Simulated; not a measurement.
# In2Se3: the cost of one run

Computed with an electronic-structure code (DFT PBE+D3(BJ), scalar-relativistic, plane waves, PAW, unless a step's input says otherwise).

**1. The system as given**

The structure is trigonal, space group R3m (No. 160). The conventional cell has a = 4.050 Å, b = 4.050 Å, c = 28.770 Å, α = 90.00°, β = 90.00°, γ = 120.00°. In (site symmetry 3m) has 4 Se at 2.77 to 2.88 Å as nearest neighbours. In (site symmetry 3m) is surrounded by 3 Se at 2.75 Å. Se (site symmetry 3m) is surrounded by 3 Se at 2.61 Å and 1 In at 2.88 Å. Around Se (site symmetry 3m) lie 3 Se at 2.61 Å and 3 In at 2.75 Å. Around Se (site symmetry 3m) lie 3 In at 2.77 Å.

Coordinates:

```cif
data_structure
_symmetry_space_group_name_H-M 'R3m:H'
_symmetry_Int_Tables_number 160
_cell_length_a 4.0500
_cell_length_b 4.0500
_cell_length_c 28.7700
_cell_angle_alpha 90.000
_cell_angle_beta 90.000
_cell_angle_gamma 120.000
_cell_volume 408.68
loop_
_atom_site_label
_atom_site_type_symbol
_atom_site_symmetry_multiplicity
_atom_site_Wyckoff_symbol
_atom_site_fract_x
_atom_site_fract_y
_atom_site_fract_z
_atom_site_occupancy
In1 In 3 a 0.66667 0.33333 0.05133 1
In2 In 3 a 0.00000 0.00000 0.24200 1
Se1 Se 3 a 0.66667 0.33333 0.15133 1
Se2 Se 3 a 0.33333 0.66667 0.19167 1
Se3 Se 3 a 0.00000 0.00000 0.00000 1
```

Source of the structure: the Crystallography Open Database.

(A quick probe on a coarse mesh, which set the mesh and smearing, is not shown.)

**3. Coarse relaxation**

Contents of input.yaml:

```yaml
crystal:
  lattice:
    - [2.025, 1.1691342951, 9.59]
    - [-2.025, 1.1691342951, 9.59]
    - [0.0, -2.3382685902, 9.59]
  atoms:
    - { symbol: In, position: [0.718, 0.718, 0.718] }
    - { symbol: In, position: [0.242, 0.242, 0.242] }
    - { symbol: Se, position: [0.818, 0.818, 0.818] }
    - { symbol: Se, position: [0.525, 0.525, 0.525] }
    - { symbol: Se, position: [0.0, 0.0, 0.0] }
basis:
  ecutwfc: 420
kpoints:
  mp_grid: { grid: [6, 6, 6] }
hamiltonian:
  xc: pbe
  dispersion: d3bj
scf:
  occupations: { method: gaussian, width: 0.1 }
output:
  forces: true
  stress: true
  eigenvalues: true
relax:
  adjacent_minimum: "off"
  f_tol: 0.05
  max_steps: 70
  cell: { stress_tol: 0.5 }
```

Run with:

```sh
dft run input.yaml --threads 2 --pin off --max-ram 5120MiB --backend cpu --events-out ev --progress --plain --runs-dir out
```

What time and memory should one allow on 2 threads of Intel Xeon Platinum 8559C (Emerald Rapids), shared host?

About 50 s, with a peak of 0.52 GiB.
